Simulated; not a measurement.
# Ti3C2: competing structures

All numbers below come from DFT PBE, scalar-relativistic, plane waves, PAW. Settings: cutoff 420 eV, Γ-centred meshes spaced at most about 0.3 Å⁻¹, and about 0.25 Å⁻¹ or finer for metals (2π included), Gaussian smearing. No spin polarisation.

Formation energies are uncorrected and refer to the elements' standard structures at the same level.

Temperature and zero-point effects are left out. Only the structures computed here compete, so a lower one can exist. The k mesh leaves some 4 meV/atom of noise in the energy of each metallic cell. The reference form of C is held partly by dispersion forces, which this level lacks.

Invented guesses and database cells were relaxed alike, and ends that match in structure were merged. ΔE counts from the first row. Coordination counts C atoms around Ti (those within 1.25 times the shortest such distance or 1.15 times the sum of covalent radii; a plus sign parts nearer from farther groups; a slash parts the counts of unlike sites). The ends were matched against large subsets of the Crystallography Open Database and the Materials Project, so a missing match doesn't prove that a structure is unreported.

| # | reached from | type and space group | atoms | Å³/atom | coordination | ΔE (meV/atom) | gap on mesh (eV) | in databases | checks |
| --- | --- | --- | --- | --- | --- | --- | --- | --- | --- |
| 1 | Y2O3 type (P-3m1) | P-3m1 (No. 164) | 5 | 12.1 | Ti 3/6 | 0 | 0.00 | no match | no imaginary mode on a 3×3×1 q mesh |
| 2 | a Materials Project cell | P6_3/mmc (No. 194) | 10 | 12.4 | Ti 3/6 | 36 | 0.00 | Materials Project | - |
| 3 | Li3Ga2 type (R-3m) | R-3m (No. 166) | 5 | 12.4 | Ti 3/6 | 36 | 0.00 | no match | - |
| 4 | Fe3Ge2 type (P-6m2) | P-6m2 (No. 187) | 5 | 12.3 | Ti 3/3+3 | 924 | 0.00 | no match | - |
| 5 | random cell | P6/mmm (No. 191) | 5 | 13.0 | Ti 2/6 | 1613 | 0.00 | no match | - |
| 6 | random cell | P6/mmm (No. 191) | 5 | 12.7 | Ti 2+4 | 1651 | 0.00 | no match | - |

The lowest: Space group P-3m1 (No. 164), trigonal, a = 3.096 Å, c = 7.308 Å. Ti on a site of symmetry -3m has 6 C at 2.20 Å; Ti on a site of symmetry 3m has 3 C at 2.08 Å; C has 3 Ti at 2.08 Å and 3 Ti at 2.20 Å. Its energy over the elements is −0.74 eV/atom. A negative formation energy is needed for stability but isn't enough: competing phases decide. It is an invented cell; the lowest one relaxed from a database has space group P6_3/mmc (No. 194) and lies 36 meV/atom higher.

```
Ti C
1.0
     3.09564    0.00000    0.00000
    -1.54782    2.68090    0.00000
     0.00000    0.00000    7.30789
Ti C
3 2
Direct
  0.00000 0.00000 0.00000
  0.33333 0.66667 0.67892
  0.66667 0.33333 0.32108
  0.33333 0.66667 0.17649
  0.66667 0.33333 0.82351
```

The second: Space group P6_3/mmc (No. 194), hexagonal, a = 3.072 Å, c = 15.153 Å. Around Ti on a site of symmetry 3m lie 3 C at 2.07 Å and 4 Ti at 2.86–2.95 Å; around Ti on a site of symmetry -3m lie 6 C at 2.20 Å; C is surrounded by 3 Ti at 2.07 Å and 3 Ti at 2.20 Å. Counting C atoms around Ti, the first and the second both have Ti 3/6. Shaken at random and relaxed again, row 1 came back. Cells without such a test can be saddle points. Some candidate types were left out of the draw beforehand, so a known form may be missing.
